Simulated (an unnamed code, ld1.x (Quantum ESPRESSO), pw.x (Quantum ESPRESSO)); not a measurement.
# C (Z = 6): does the RRKJ potential hold in the solid?

- Element: carbon
- Generator: ld1.x (Quantum ESPRESSO) 7.5
- Type: norm-conserving RRKJ (Kleinman–Bylander form)
- Functional: PBE
- Relativity: scalar-relativistic
- Frozen core: [He]
- Valence charge: 4
- Reference configuration: 2s1.5 2p2.5
- Partial waves: 2s (bound): rc 1.05 bohr; 2p (bound): rc 3.00 bohr
- Local potential: all-electron potential smoothed inside 1.50 bohr (lloc = -1)
- Core correction: a·sin(br)/r model core inside 0.75 bohr
- rho0: 0.005

Atomic tests: cutoffs needed: 50 Ry and 80 Ry (the cutoffs (Ry, on a coarse ladder) from which the occupation-weighted sum of valence levels, in a spherical-Bessel basis at the reference potential, stays within 10 and 1 mRy of its value at 400 Ry); ghost test: no extra level below or beside the all-electron valence levels (s, p, d, f tested) (spherical-Bessel basis up to 400 Ry, 20 bohr box); configuration tests: 1 of 7 tests not solved or not reliable.

Crystal test: fcc C in pw.x 7.5, no spin, 18³ k-points, Fermi–Dirac smearing 0.01 Ry, cutoffs 100/400 Ry. The lattice is a test structure that the element need not adopt, and mesh and smearing are coarse.

pw.x input:

```
&control
  calculation='scf', prefix='x', pseudo_dir='./', outdir='./tmp', tstress=.true., disk_io='low'
/
&system
  ibrav=0, nat=1, ntyp=1, ecutwfc=100, ecutrho=400, nbnd=9,
  occupations='smearing', smearing='fd', degauss=0.01
/
&electrons
  conv_thr=1e-09, mixing_beta=0.4, electron_maxstep=70
/
ATOMIC_SPECIES
C 1.0 C.UPF
CELL_PARAMETERS angstrom
  0.00000000 1.55057211 1.55057211
  1.55057211 0.00000000 1.55057211
  1.55057211 1.55057211 0.00000000
ATOMIC_POSITIONS crystal
C 0.0000 0.0000 0.0000
K_POINTS automatic
18 18 18 0 0 0
```

```bash
pw.x < C.scf.in > C.scf.out
```

Problem. How does the run end?

Solution. It converges; the pressure is 17.32 GPa against -2.58 GPa from all-electron LAPW. The largest radius (3.00 bohr) exceeds half the bond length (2.07 bohr), so the spheres overlap, which is one possible source of error among others. This is a poor potential for the solid. Atomic configuration tests: 1 of 7 tests not solved or not reliable. The log shows:

```
Message from routine setup:
     using ibrav=0 with symmetry is DISCOURAGED, use correct ibrav instead
     lattice parameter (alat)  =       4.1439  a.u.
     unit-cell volume          =      50.3156 (a.u.)^3
     number of electrons       =         4.00
     number of Kohn-Sham states=            9
     kinetic-energy cutoff     =     100.0000  Ry
     charge density cutoff     =     400.0000  Ry
     scf convergence threshold =      1.0E-09
     Exchange-correlation= PBE
     number of k points=   195  Fermi-Dirac smearing, width (Ry)=  0.0100
     iteration #  1     ecut=   100.00 Ry     beta= 0.40
     total energy              =     -10.81535927 Ry
     estimated scf accuracy    <       0.00084438 Ry
     iteration #  2     ecut=   100.00 Ry     beta= 0.40
     total energy              =     -10.81537018 Ry
     estimated scf accuracy    <       0.00026397 Ry
     iteration #  3     ecut=   100.00 Ry     beta= 0.40
     total energy              =     -10.81538585 Ry
     estimated scf accuracy    <       0.00000236 Ry
     iteration #  4     ecut=   100.00 Ry     beta= 0.40
     total energy              =     -10.81538609 Ry
     estimated scf accuracy    <       0.00000002 Ry
     iteration #  5     ecut=   100.00 Ry     beta= 0.40
     the Fermi energy is    10.8949 ev
!    total energy              =     -10.81538610 Ry
     estimated scf accuracy    <          8.0E-10 Ry
     smearing contrib. (-TS)   =      -0.00174026 Ry
     The total energy is F=E-TS. E is the sum of the following terms:
     one-electron contribution =       4.77175147 Ry
     hartree contribution      =       0.25191094 Ry
     xc contribution           =      -3.31958264 Ry
     ewald contribution        =     -12.51772560 Ry
     convergence has been achieved in   5 iterations
          total   stress  (Ry/bohr**3)                   (kbar)     P=      173.20
```

Time and hardware: one of the runs behind this took 0.6 s of wall time on one thread of Arm Neoverse V2. The machine was shared with other jobs, which can slow a run.
